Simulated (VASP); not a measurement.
The system is MgSe.

```
Mg Se
1.0
     0.00000    2.97500    2.97500
     2.97500    0.00000    2.97500
     2.97500    2.97500    0.00000
Mg Se
1 1
Direct
  0.00000 0.00000 0.00000
  0.25000 0.25000 0.25000
```

The cell was built by a generator and needn't be a form met in nature.

| Property | Result |
| --- | --- |
| Program | VASP 6.6.1 |
| Task | relaxation of cell and atoms |
| Functional | LDA |
| Potentials or basis | VASP PAW LDA potentials, release 64 (Mg, Se) |
| Cutoff | 600 eV |
| k mesh | 8 × 8 × 8 |
| Occupations | gaussian, width 0.02 eV |
| Spin | no spin polarisation |

At the start: pressure -2.0 GPa; volume 26.33 Å³/atom.

**Question.** How do energy, volume and symmetry change on relaxing?

**Answer.** Over 3 steps the energy falls by 7.2 meV/atom and the volume is 25.23 Å³/atom (-4.2 %); space group F-43m (No. 216, to 0.05 Å).

Step by step:
| step | energy change (eV) | largest force (eV/Å) | pressure (GPa) | volume (Å³) |
| --- | --- | --- | --- | --- |
| 1 | 0.0000 | 0.0000 | -2.01 | 52.66 |
| 2 | -0.0140 | 0.0000 | 0.29 | 50.18 |
| 3 | -0.0143 | 0.0000 | 0.00 | 50.46 |

Final structure:
```cif
data_structure
_symmetry_space_group_name_H-M 'P 1'
_symmetry_Int_Tables_number 1
_cell_length_a 4.1478
_cell_length_b 4.1478
_cell_length_c 4.1478
_cell_angle_alpha 60.000
_cell_angle_beta 60.000
_cell_angle_gamma 60.000
_cell_volume 50.46
loop_
_atom_site_label
_atom_site_type_symbol
_atom_site_fract_x
_atom_site_fract_y
_atom_site_fract_z
_atom_site_occupancy
Mg1 Mg 0.00000 0.00000 0.00000 1
Se1 Se 0.25000 0.25000 0.25000 1
```

Timing: the LDA cell relaxation behind this (2 atoms in its input) took 28 s of wall time on one MPI rank of AMD EPYC 7R43 (Zen 3). Command: `mpirun -np 1 vasp_std > vasp.out`. The host was shared, so the time is rough.
